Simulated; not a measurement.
# Relativity along a family in space group F-43m

All-electron LAPW with PBE. Each compound is solved scalar-relativistically and non-relativistic at one fixed cell (conventional cell and sites; prototypes and MP cells are computed structures that needn't be known phases). Gaps are the smallest over the k mesh and a high-symmetry path, and those under 0.4 eV may close elsewhere:

CaO: a = 5.24 Å, b = 5.24 Å, c = 5.24 Å; Ca 4a (0.000 0.000 0.000), O 4d (0.250 0.250 0.750); 11×11×11 mesh, smearing 0.05 eV, zincblende type, relaxed by us
CuO: a = 4.52 Å, b = 4.52 Å, c = 4.52 Å; Cu 4a (0.000 0.000 0.000), O 4d (0.250 0.250 0.750); 16×16×16 mesh, smearing 0.05 eV, zincblende type, relaxed by us
CdO: a = 5.13 Å, b = 5.13 Å, c = 5.13 Å; Cd 4a (0.000 0.000 0.000), O 4d (0.250 0.250 0.750); 13×13×13 mesh, smearing 0.05 eV, zincblende type, relaxed by us
SnO: a = 5.48 Å, b = 5.48 Å, c = 5.48 Å; Sn 4a (0.000 0.000 0.000), O 4d (0.250 0.250 0.750); 12×12×12 mesh, smearing 0.08 eV, zincblende type, relaxed by us

```csv
compound,largest Z,P scalar (GPa),P non-relativistic less P scalar (GPa),gap scalar (eV),gap non-relativistic (eV)
CaO,20,0.0,+0.09,3.27,3.33
CuO,29,0.0,?,none,none
CdO,48,0.1,+1.97,none,?
SnO,50,0.0,?,none,none
```

(1) Fill in "P non-relativistic less P scalar (GPa)" for the row "SnO".

(2) What belongs in the row "CdO", column "gap non-relativistic (eV)"?

(3) Fill in "P non-relativistic less P scalar (GPa)" for the row "CuO".

Answers

(1) -1.82.

(2) 0.15.

(3) +1.92.

Run times: 8 timed runs behind this (inputs of 2 atoms) took 15 to 57 s of wall time each (median 35 s), on one thread of various AMD EPYC and Arm Neoverse processors (where recorded). Launch command: `dft run input.yaml --threads 1 --pin off --max-ram 2048MiB --backend cpu --events-out ev --progress --plain --runs-dir out`. Some hosts were shared with other jobs. The program was a development build.
